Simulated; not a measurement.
PtSSe as a Janus 1T monolayer: a single-point calculation in a plane-wave code (HSE06+SOC). The cell was relaxed beforehand with r2SCAN.

Input file:
```yaml
crystal:
  lattice:
    - [3.61956372, 0.0, 0.0]
    - [-1.80978186, 3.1346341321, 0.0]
    - [0.0, 0.0, 29.8735123864]
  atoms:
    - { symbol: Pt, position: [0.0, 0.0, 0.3026626539] }
    - { symbol: S, position: [0.3333333333, 0.6666666667, 0.343450373] }
    - { symbol: Se, position: [0.6666666667, 0.3333333333, 0.2576976684] }
  periodic: [true, true, false]
kpoints:
  mp_grid: { grid: [6, 6, 1] }
  band_path:
    path:
      - [0.0, 0.0, 0.0]
      - [0.5, 0.0, 0.0]
      - [0.3333333333, 0.3333333333, 0.0]
      - [0.135417, 0.135417, 0.0]
      - [0.0, 0.234375, 0.0]
      - [0.2, 0.0, 0.0]
    npoints: 1
hamiltonian:
  xc: hse06
scf:
  occupations: { method: fixed }
  n_extra_bands: 8
magnetization:
  noncollinear: true
  spin_orbit: true
output:
  eigenvalues: true
```

Task: It ran on 1 × NVIDIA H100 80GB HBM3 with 2 threads of AMD EPYC 7R13 Processor (Zen 3) (shared host), load about 2.2 per core. About how long did it take, and how much host memory at the peak?

Result: About 75 s, with a peak of 2.4 GiB.

Output, abridged:
```
Functional definition: HSE06
Crystal: 3 atoms, lattice volume = 338.945 Å³
Basis set: ecut = 420 eV, 6567 PW (Γ)
Bands: 48, of which v1, the nominal top of the filled ones, is band 40 counted from 1 (39 counted from 0)
Symmetry: 6 space group operations + 6 with time reversal
Magnetic group: BNS 156.50 (UNI 1280)
k-points: 7 of 36 (time reversal used)
Projection manifold: j_resolved (fully-relativistic pseudo-atomic orbitals)
Exchange kernel: α = 0.2500, screened, ω = 0.2079 Å⁻¹, Wigner–Seitz truncation, v(0) = 1046.3427 eV·Å³, q-mesh 6×6×1
preconditioner: auto → none  [insulator: Δε(μ)=2.314 eV  ℏωp=9.5 eV]
hybrid outer 1: dexx = +1.754e-2 eV, tail = 1.07e-4 eV
hybrid outer 2: dexx = +2.201e-6 eV, tail = 1.43e-7 eV, Δε = 1.95e-3 eV
Magnetization: |M| = 0.0000 μB,  M = (+0.0000, +0.0000, +0.0000) μB
Free energy (F): -18910.451302 eV
Fermi energy:    -6.455557 eV
--- Band table (eV; the first three rows and the last of 7) ---
  k-point 0: bands = […, -8.0704, -8.0704, -7.2392, -7.2392, -6.7570, -6.7570, -6.4556, -6.4556, -2.7187, -2.7187, -2.5348, -2.5348, -0.9907, -0.9907, …]
  k-point 1: bands = […, -8.8475, -8.8003, -7.2630, -6.9996, -6.9213, -6.6639, -6.5584, -6.5369, -4.0121, -3.9774, -2.9611, -2.9462, -0.4200, -0.4168, …]
  k-point 2: bands = […, -9.3604, -9.3108, -8.3112, -8.1831, -7.6524, -7.5485, -7.1974, -7.0904, -3.8517, -3.8113, -3.0016, -2.9912, -0.3014, -0.2580, …]
  k-point 6: bands = […, -9.9349, -9.8326, -9.0629, -9.0283, -7.9650, -7.9033, -7.7471, -7.6088, -4.0823, -4.0665, -3.5896, -3.4682, 0.9560, 0.9818, …]
```

The rows of the band table are 0: (0, 0, 0) = Γ, 1: (0, 1/6, 0), 2: (0, 1/3, 0), 6: (1/3, 1/3, 0) = K.

Levels at the listed points, from bands.tsv (eV from the Fermi energy, bands near the gap, counted from 0):
```tsv
# k_distance	band_30	band_31	band_32	band_33	band_34	band_35	band_36	band_37	band_38	band_39	band_40	band_41	band_42	band_43	band_44	band_45	band_46	band_47
# fermi_ev = -6.455557
# [0, 0, 0] at k_distance = 0.000000
# [0.5, 0, 0] at k_distance = 1.002220
# [0.3333333333, 0.3333333333, 0] at k_distance = 1.580852
# [0.135417, 0.135417, 0] at k_distance = 2.267976
# [0, 0.234375, 0] at k_distance = 2.511248
# [0.2, 0, 0] at k_distance = 2.950658
# levels_relative_to = fermi_ev
0.000	-3.583	-3.583	-1.615	-1.615	-0.784	-0.784	-0.301	-0.301	0.000	0.000	3.737	3.737	3.921	3.921	5.465	5.465	6.265	6.265
1.002	-3.626	-3.626	-2.830	-2.830	-2.300	-2.300	-2.130	-2.130	-1.610	-1.610	3.353	3.353	3.615	3.615	5.933	5.933	7.231	7.231
1.581	-4.026	-3.859	-3.479	-3.377	-2.607	-2.573	-1.509	-1.448	-1.292	-1.153	2.373	2.389	2.866	2.987	7.412	7.437	9.116	9.324
2.268	-4.074	-3.999	-2.798	-2.738	-1.067	-0.837	-0.648	-0.468	-0.207	-0.035	2.444	2.543	2.801	2.916	6.474	6.481	7.238	7.250
2.511	-3.954	-3.915	-2.710	-2.708	-1.063	-0.860	-0.603	-0.399	-0.267	-0.178	2.153	2.222	3.403	3.419	6.408	6.427	6.952	6.955
2.951	-3.926	-3.885	-2.570	-2.548	-0.900	-0.657	-0.508	-0.258	-0.166	-0.115	2.228	2.284	3.434	3.450	6.226	6.233	6.967	6.978
```
In order the rows are Γ, M, K, K–Γ (0.59), Γ–M (0.47), Γ–M (0.40).

The HSE06+SOC gap is indirect, 2.15 eV (Γ to Γ–M (0.47 of the way from Γ)), below the direct gap of 2.33 eV at Γ–M (0.47 of the way from Γ). Edges are sought over the mesh and the listed points.

Non-magnetic throughout. Whether this structure exists isn't addressed.

The meshes of the hybrids are coarse, so their gaps aren't converged to the digits shown.
